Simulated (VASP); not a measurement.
# Settings for Pt₁₂H: harmonic vibrations of an adsorbate

Pt₁₂H, slab, 13 atoms in the cell. RPBE, harmonic vibrations; PAW potentials Pt, H (PBE set). VASP 6.6.1.

Wanted: frequencies followed through the series within 15 cm⁻¹.

Atoms left free: the adsorbate.

Frequencies followed through the series: the series on displacements ran at EDIFF 1e-06, whose force noise it holds too.

The series start from Electronic threshold EDIFF (eV): 1e-6; Force threshold of the relaxation (eV/Å): -0.02; Displacement POTIM (Å): 0.015; Displacements per direction (NFREE): 2. Each series keeps the choices made before it, and each single choice may use up half of a tolerance. Times cover all steps of a run.

## Electronic threshold EDIFF (eV)

| Electronic threshold EDIFF (eV) | Frequencies followed through the series, largest deviation (cm⁻¹) | Time (s) |
|---|---|---|
| 0.0001 | 1 | 380 |
| 1e-5 | 8 | 395 |
| 1e-6 | 3 | 394 |
| 1e-7 (reference) | 0 | 422 |

Chosen: 1e-6, the loosest value from which every tighter one stays within half of the tolerance.

## Force threshold of the relaxation (eV/Å)

| Force threshold of the relaxation (eV/Å) | Frequencies followed through the series, largest deviation (cm⁻¹) | Time (s) |
|---|---|---|
| -0.1 | 56 | 309 |
| -0.05 | 14 | 398 |
| -0.02 | 8 | 394 |
| -0.01 (reference) | 0 | 401 |

Chosen: -0.01; the next looser run is off by more than half of the tolerance, so convergence isn't shown beyond this value.

## Displacement POTIM (Å)

| Displacement POTIM (Å) | Frequencies followed through the series, largest deviation (cm⁻¹) |
|---|---|
| 0.015 | 0 |
| 0.005 | 6 |
| 0.04 | 2 |

Chosen: 0.015.

## Displacements per direction (NFREE)

| Displacements per direction (NFREE) | Frequencies followed through the series, largest deviation (cm⁻¹) |
|---|---|
| 1 | 13 |
| 2 | 6 |
| 4 (reference) | 0 |

Chosen: 2.

## All choices together

| Input | Frequencies followed through the series, largest deviation (cm⁻¹) | Time (s) |
|---|---|---|
| program defaults (naive) | 22 | 369 |
| chosen settings | 4 | 401 |
| reference settings throughout | 0 | 617 |

The chosen settings stay within the tolerance of the reference run, but the reference itself isn't shown to be converged in: Force threshold of the relaxation (eV/Å).

Values of the reference run: Frequencies followed through the series: 1126, 574.8, 574.7 cm⁻¹.

## The input

INCAR.step1:
```
PREC = Accurate
ENCUT = 250
EDIFF = 1E-7
ISMEAR = 1
SIGMA = 0.1
LREAL = False
LASPH = True
NELM = 100
ALGO = Normal
LWAVE = False
LCHARG = False
GGA = RP
KPAR = 2
IBRION = 2
NSW = 100
ISIF = 2
EDIFFG = -0.01
POTIM = 0.5
```

INCAR.step2:
```
PREC = Accurate
ENCUT = 250
EDIFF = 1E-6
ISMEAR = 1
SIGMA = 0.1
LREAL = False
LASPH = True
NELM = 100
ALGO = Normal
LWAVE = False
LCHARG = False
GGA = RP
KPAR = 2
IBRION = 5
NFREE = 2
POTIM = 0.015
NSW = 1
```

KPOINTS:
```
k-points
0
Gamma
  4 4 1
```

POSCAR.step1:
```
HPt12
1.0
    5.5462627489      0.0000000000      0.0000000000
    2.7731313745      4.8032044366      0.0000000000
    0.0000000000      0.0000000000     19.6985045714
Pt H
12 1
Selective dynamics
Direct
    0.1666666667      0.1666666667      0.3045916495  F F F
    0.6666666667      0.1666666667      0.3045916495  F F F
    0.1666666667      0.6666666667      0.3045916495  F F F
    0.6666666667      0.6666666667      0.3045916495  F F F
   -0.1666666667      0.3333333333      0.4195370393  T T T
    0.3333333333      0.3333333333      0.4195370393  T T T
   -0.1666666667      0.8333333333      0.4195370393  T T T
    0.3333333333      0.8333333333      0.4195370393  T T T
    0.0000000000      0.0000000000      0.5344824290  T T T
    0.5000000000      0.0000000000      0.5344824290  T T T
    0.0000000000      0.5000000000      0.5344824290  T T T
    0.5000000000      0.5000000000      0.5344824290  T T T
    0.1666666667      0.1666666667      0.5598650665  T T T
```

POSCAR.step2:
```
HPt12
1.0
    5.5462627489      0.0000000000      0.0000000000
    2.7731313745      4.8032044366      0.0000000000
    0.0000000000      0.0000000000     19.6985045714
Pt H
12 1
Selective dynamics
Direct
    0.1666666667      0.1666666667      0.3045916495  F F F
    0.6666666667      0.1666666667      0.3045916495  F F F
    0.1666666667      0.6666666667      0.3045916495  F F F
    0.6666666667      0.6666666667      0.3045916495  F F F
    0.8344432917      0.3327783541      0.4249668017  F F F
    0.3327783541      0.3327783541      0.4249668017  F F F
    0.8333333333      0.8333333333      0.4276119700  F F F
    0.3327783541      0.8344432917      0.4249668017  F F F
    0.9974573814      0.9974573814      0.5488281626  F F F
    0.5050852372      0.9974573814      0.5488281626  F F F
    0.9974573814      0.5050852372      0.5488281626  F F F
    0.5000000000      0.5000000000      0.5425753085  F F F
    0.1666666667      0.1666666667      0.5957343784  T T T
```

Commands (each step's output is kept before the next begins):
```
cat potpaw_PBE.64/Pt/POTCAR potpaw_PBE.64/H/POTCAR > POTCAR
cp INCAR.step1 INCAR
cp POSCAR.step1 POSCAR
mpirun -np 8 vasp_std > vasp.out
# POSCAR: the relaxed cell, only the named atoms free
cp INCAR.step2 INCAR
cp POSCAR.step2 POSCAR
mpirun -np 8 vasp_std > vasp.out
```

Limits: the slab is thin and the surface cell small, so the value carries both errors.

The chosen input took VASP 6.6.1 401 s on 8 cores (Intel Xeon Platinum 8488C (Sapphire Rapids)), a shared host.

## An input that fails: forces noisier than the displacements they should show

It runs to its end, but against the unchanged starting input it is off by 83 cm⁻¹ in the frequencies followed through the series.

Changes against the starting input:
```
(step 2)
- EDIFF = 1e-06
+ EDIFF = 0.01
```
